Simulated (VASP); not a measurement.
# Nb: Nb into a neighbouring Nb vacancy

Aim: the barrier for one hop in Nb: Nb into a neighbouring Nb vacancy.

Calculated with VASP 6.6.1; PBEsol; plane waves and PAW (Nb_pv).

## 1. The host crystal

It takes space group Im-3m (No. 229, cubic). Conventional cell: a = 3.300 Å, b = 3.300 Å, c = 3.300 Å, α = 90.00°, β = 90.00°, γ = 90.00°. Nb has 8 Nb at 2.86 Å nearest.

As a file:

```xyz
1
Lattice="-1.6500 1.6500 1.6500 1.6500 -1.6500 1.6500 1.6500 1.6500 -1.6500" Properties=species:S:1:pos:R:3 pbc="T T T"
Nb    0.0000    0.0000    0.0000
```

## 2. Relax the host

The later steps need the crystal at this functional's own lattice; a raised cutoff keeps the stress reliable while the cell changes.

INCAR reads:

```
SYSTEM = Nb
PREC = Accurate
ENCUT = 350
EDIFF = 1E-06
NELM = 120
ISMEAR = 1
SIGMA = 0.15
LREAL = .FALSE.
ALGO = Normal
GGA = PS
NBANDS = 11
LASPH = .TRUE.
LORBIT = 11
LWAVE = .FALSE.
LCHARG = .FALSE.
KPAR = 6
IBRION = 2
NSW = 40
ISIF = 3
EDIFFG = -0.02
POTIM = 0.4
```

POSCAR reads:

```
Nb
1.0
   -1.6500000000      1.6500000000      1.6500000000
    1.6500000000     -1.6500000000      1.6500000000
    1.6500000000      1.6500000000     -1.6500000000
Nb
1
Direct
    0.0000000000      0.0000000000      0.0000000000
```

KPOINTS reads:

```
Automatic mesh
0
Gamma
14 14 14
0 0 0
```

Potentials, in the order of the species: Nb_pv (PBE family, release 64).

On the command line:

```console
> mpirun -np 6 vasp_std
```

Output:

```text
[banner, memory and clock lines left out]
running    6 mpi-ranks, on    1 nodes
 distrk:  each k-point on    1 cores,    6 groups
 distr:  one band on    1 cores,    1 groups

 POSCAR found type information on POSCAR Nb
 POSCAR found :  1 types and       1 ions
|                                                                             |
|           W    W    AA    RRRRR   N    N  II  N    N   GGGG   !!!           |
|           W    W   A  A   R    R  NN   N  II  NN   N  G    G  !!!           |
|           W    W  A    A  R    R  N N  N  II  N N  N  G       !!!           |
|           W WW W  AAAAAA  RRRRR   N  N N  II  N  N N  G  GGG   !            |
|           WW  WW  A    A  R   R   N   NN  II  N   NN  G    G                |
|           W    W  A    A  R    R  N    N  II  N    N   GGGG   !!!           |
|                                                                             |
|     For optimal performance we recommend to set                             |
|       NCORE = 2 up to number-of-cores-per-socket                            |
|     NCORE specifies how many cores store one orbital (NPAR=cpu/NCORE).      |
|     This setting can greatly improve the performance of VASP for DFT.       |
|     The default, NCORE=1 might be grossly inefficient on modern             |
|     multi-core architectures or massively parallel machines. Do your        |
|     Unfortunately you need to use the default for GW and RPA                |
|     calculations (for HF NCORE is supported but not extensively tested      |
|     yet).                                                                   |
|                                                                             |

|                                                                             |
|               ----> ADVICE to this user running VASP <----                  |
|                                                                             |
|     You enforced a specific xc type in the INCAR file but a different       |
|     [... a line on the potential file left out ...]
|     I HOPE YOU KNOW WHAT YOU ARE DOING!                                     |
|                                                                             |

 LDA part: xc-table for (Slater+PW92), standard interpolation
 POSCAR, INCAR and KPOINTS ok, starting setup
 FFT: planning ... GRIDC
 FFT: planning ... GRID_SOFT
 FFT: planning ... GRID
 WAVECAR not read
 entering main loop
       N       E                     dE             d eps       ncg     rms          rms(c)
DAV:   1     0.445062093665E+02    0.44506E+02   -0.50790E+03  2627   0.765E+02
DAV:   2    -0.102436792629E+02   -0.54750E+02   -0.51636E+02  2330   0.256E+02
DAV:   3    -0.113938340370E+02   -0.11502E+01   -0.11127E+01  3301   0.396E+01
DAV:   4    -0.114018210347E+02   -0.79870E-02   -0.79745E-02  2957   0.229E+00
DAV:   5    -0.114018811630E+02   -0.60128E-04   -0.60125E-04  2845   0.201E-01    0.180E+01
DAV:   6    -0.109295585109E+02    0.47232E+00   -0.46706E-01  3684   0.103E+01    0.766E+00
DAV:   7    -0.108178408925E+02    0.11172E+00   -0.23010E-01  3693   0.708E+00    0.439E-01
DAV:   8    -0.108147960686E+02    0.30448E-02   -0.34425E-03  2831   0.795E-01    0.200E-01
DAV:   9    -0.108147882577E+02    0.78109E-05   -0.57805E-05  3230   0.941E-02    0.115E-02
DAV:  10    -0.108147814313E+02    0.68264E-05   -0.45369E-06  2742   0.208E-02    0.904E-04
DAV:  11    -0.108147813963E+02    0.34996E-07   -0.81867E-08  1327   0.452E-03
   1 F= -.10814781E+02 E0= -.10814591E+02  d E =-.108148E+02
 curvature:   0.00 expect dE= 0.000E+00 dE for cont linesearch  0.000E+00
 trial: gam= 0.00000 g(F)=  0.235E-62 g(S)=  0.778E-02 ort = 0.000E+00 (trialstep = 0.100E+01)
 search vector abs. value=  0.778E-02
 bond charge predicted
       N       E                     dE             d eps       ncg     rms          rms(c)
DAV:   1    -0.108789235556E+02   -0.64142E-01   -0.14038E+00  2529   0.151E+01    0.363E+00
DAV:   2    -0.108222948601E+02    0.56629E-01   -0.71850E-02  3520   0.440E+00    0.790E-01
DAV:   3    -0.108131676870E+02    0.91272E-02   -0.19589E-02  3669   0.231E+00    0.524E-01
DAV:   4    -0.108134511736E+02   -0.28349E-03   -0.68171E-04  3168   0.371E-01    0.903E-02
DAV:   5    -0.108134665882E+02   -0.15415E-04   -0.22054E-05  3461   0.636E-02    0.208E-02
DAV:   6    -0.108134650774E+02    0.15108E-05   -0.67448E-07  1444   0.156E-02    0.106E-03
DAV:   7    -0.108134649276E+02    0.14979E-06   -0.12458E-07  1228   0.315E-03
   2 F= -.10813465E+02 E0= -.10813473E+02  d E =0.131647E-02
 trial-energy change:    0.001316  1 .order    0.001371   -0.007782    0.010523
 step:   0.4295(harm=  0.4251)  dis= 0.00000  next Energy=   -10.816457 (dE=-0.168E-02)
 bond charge predicted
       N       E                     dE             d eps       ncg     rms          rms(c)
DAV:   1    -0.108379444518E+02   -0.24479E-01   -0.46934E-01  2426   0.886E+00    0.200E+00
DAV:   2    -0.108192107944E+02    0.18734E-01   -0.24733E-02  3510   0.254E+00    0.452E-01
DAV:   3    -0.108163741959E+02    0.28366E-02   -0.62561E-03  3675   0.130E+00    0.273E-01
DAV:   4    -0.108164574971E+02   -0.83301E-04   -0.24187E-04  3121   0.215E-01    0.342E-02
DAV:   5    -0.108164589055E+02   -0.14084E-05   -0.41027E-06  3069   0.223E-02    0.873E-03
DAV:   6    -0.108164590167E+02   -0.11119E-06   -0.22226E-07  1309   0.505E-03
   3 F= -.10816459E+02 E0= -.10816336E+02  d E =-.167762E-02
 curvature:  -0.21 expect dE=-0.294E-08 dE for cont linesearch -0.294E-08
 trial: gam= 0.00000 g(F)=  0.000E+00 g(S)=  0.139E-07 ort =-0.104E-04 (trialstep = 0.886E+00)
 search vector abs. value=  0.140E-07
 reached required accuracy - stopping structural energy minimisation
```

Wall time 8.6 s (6 MPI ranks of Intel Xeon Platinum 8259CL at 2.50GHz (Skylake/Cascade Lake), shared host); peak memory 0.77 GiB; 39 s of CPU time.

The logs omit lines about the potential files and the build; timing stands in the text.

From OUTCAR (step 2):

```text
ion  position               nearest neighbor table
   1  0.000  0.000  0.000-

  LATTYP: Found a body centered cubic cell.
 ALAT       =     3.3000000000

 Subroutine GETGRP returns: Found 48 space group operations
 (whereof 48 operations were pure point group operations)

The static configuration has the point symmetry O_h .

 Found    104 irreducible k-points:

   k-points           NKPTS =    104   k-points in BZ     NKDIM =    104   number of bands    NBANDS=     11

   dimension x,y,z NGX =    18 NGY =   18 NGZ =   18
   dimension x,y,z NGXF=    36 NGYF=   36 NGZF=   36

   ENCUT  =  350.0 eV  25.72 Ry    5.07 a.u.   4.36  4.36  4.36*2*pi/ulx,y,z

   NELECT =      11.0000    total number of electrons

 k-points in reciprocal lattice and weights: Automatic mesh
   0.00000000  0.00000000  0.00000000       0.000
   0.07142857  0.00000000  0.00000000       0.004
   0.14285714  0.00000000  0.00000000       0.004
   0.21428571  0.00000000  0.00000000       0.004
   0.28571429  0.00000000  0.00000000       0.004
   0.35714286  0.00000000  0.00000000       0.004
   0.42857143  0.00000000  0.00000000       0.004
   0.50000000  0.00000000  0.00000000       0.002
   0.07142857  0.07142857  0.00000000       0.009
[...]
0.50000000  0.50000000  0.42857143       0.004
   0.50000000  0.50000000  0.50000000       0.000

 average (electrostatic) potential at core
       1 -34.6976

 E-fermi :   4.9813

 k-point     1 :       0.0000    0.0000    0.0000
  band No.  band energies     occupation
      1     -24.5990      2.00000
      2     -24.5990      2.00000
      3     -24.5990      2.00000
      4      -1.0347      2.00000
      5       5.3075     -0.00874
      6       5.3075     -0.00874
      7       5.3075     -0.00874
      8       8.2683      0.00000
      9       8.2683      0.00000
    ...

 k-point     2 :       0.0714    0.0000    0.0000
  band No.  band energies     occupation
      1     -24.6766      2.00000
      2     -24.6222      2.00000
      3     -24.5997      2.00000
      4      -0.8192      2.00000
      5       5.1774     -0.06905
      6       5.2786     -0.01695
      7       5.5185     -0.00001
      8       8.0777      0.00000
      9       8.2729      0.00000
    ...

 k-point     3 :       0.1429    0.0000    0.0000
  band No.  band energies     occupation
      1     -24.8896      2.00000
      2     -24.6867      2.00000
      3     -24.6016      2.00000
      4      -0.2240      2.00000
      5       4.8336      2.04691
      6       5.1394     -0.05973
      7       6.1376     -0.00000
      8       7.7539     -0.00000
      9       8.3012      0.00000
     10      21.0320      0.00000
    ...

  Total        0.0003459      0.0003459      0.0003459      0.0000000      0.0000000     -0.0000000
  in kB        0.0312433      0.0312433      0.0312433      0.0000000      0.0000000     -0.0000000
  external PRESSURE =       0.0312433 kB  Pullay stress =       0.0000000 kB

  energy-cutoff  :      350.00
  volume of cell :       17.74
      direct lattice vectors                 reciprocal lattice vectors
    -1.642909792  1.642909792  1.642909792     0.000000000  0.304338073  0.304338073
     1.642909792 -1.642909792  1.642909792     0.304338073  0.000000000  0.304338073
     1.642909792  1.642909792 -1.642909792     0.304338073  0.304338073  0.000000000

 POSITION                                       TOTAL-FORCE (eV/Angst)
 -----------------------------------------------------------------------------------
     -0.00000      0.00000      0.00000         0.000000      0.000000      0.000000
 -----------------------------------------------------------------------------------
    total drift:                                0.000000      0.000000      0.000000

  FREE ENERGIE OF THE ION-ELECTRON SYSTEM (eV)
  ---------------------------------------------------
  free  energy   TOTEN  =       -10.8164590167 eV

  energy  without entropy=      -10.8160909690  energy(sigma->0) =      -10.81633633

 reached required accuracy - stopping structural energy minimisation

 total charge
# of ion       s       p       d       tot
------------------------------------------
    1        0.431   6.309   3.121   9.861

[... 3 further parts left out ...]
```

CONTCAR:

```
Nb
   1.00000000000000
    -1.6429097915508564    1.6429097915508564    1.6429097915508564
     1.6429097915508564   -1.6429097915508564    1.6429097915508564
     1.6429097915508564    1.6429097915508564   -1.6429097915508564
  Nb
     1
Direct
     0.0000000000000000    0.0000000000000000    0.0000000000000000
```

This run has no spin polarisation. Its electron count is odd, so without a moment it is a metal by construction. The PAW data sets were made with PBE, which is usual practice but a small mismatch for other functionals. The run keeps the 48 symmetry operations of its start, so it cannot find a distortion of lower symmetry.

Relaxation path:

| step | energy less that of the first step (eV) | largest force (eV/Å) | pressure (GPa) | volume (Å³) |
| --- | --- | --- | --- | --- |
| 1 | 0.0000 | 0.0000 | -2.31 | 17.97 |
| 2 | 0.0013 | 0.0000 | 3.22 | 17.43 |
| 3 | -0.0017 | 0.0000 | 0.00 | 17.74 |

| conventional cell, symmetrised | before | after | change |
| --- | --- | --- | --- |
| a (Å) | 3.300 | 3.286 | -0.4 % |
| b (Å) | 3.300 | 3.286 | -0.4 % |
| c (Å) | 3.300 | 3.286 | -0.4 % |
| volume (Å³/atom) | 17.97 | 17.74 | -1.3 % |

Final coordinates:

```cif
data_structure
_symmetry_space_group_name_H-M 'P 1'
_symmetry_Int_Tables_number 1
_cell_length_a 2.8456
_cell_length_b 2.8456
_cell_length_c 2.8456
_cell_angle_alpha 109.471
_cell_angle_beta 109.471
_cell_angle_gamma 109.471
_cell_volume 17.74
loop_
_atom_site_label
_atom_site_type_symbol
_atom_site_fract_x
_atom_site_fract_y
_atom_site_fract_z
_atom_site_occupancy
Nb1 Nb 0.00000 0.00000 0.00000 1
```

Numbers from this step:

```
electronic cycles       : 24
electrons               : 11
free energy (TOTEN)     : -10.82 eV
energy at zero smearing : -10.82 eV
Fermi energy            : 4.981 eV
metallic                : yes
```

The run ended after 3 ionic steps, 0.002 eV below its first step, once forces and stress met EDIFFG = -0.02.

(Continued in part 2 of 5.)

[Lines on the potential files, build, host, timing and source positions are cut from VASP's logs without a mark.]

[Logs are printed without paths, hosts, clocks, repeated set-up lines and the standing remarks that a program may print on its own settings, such as how far it seeks lower states.]

[Hosts, paths, dates, database ids (printed as entryN), source tags and the programs' standing remarks are cut or masked in the printed files.]

[Runs that stopped without an error message from VASP are left out.]
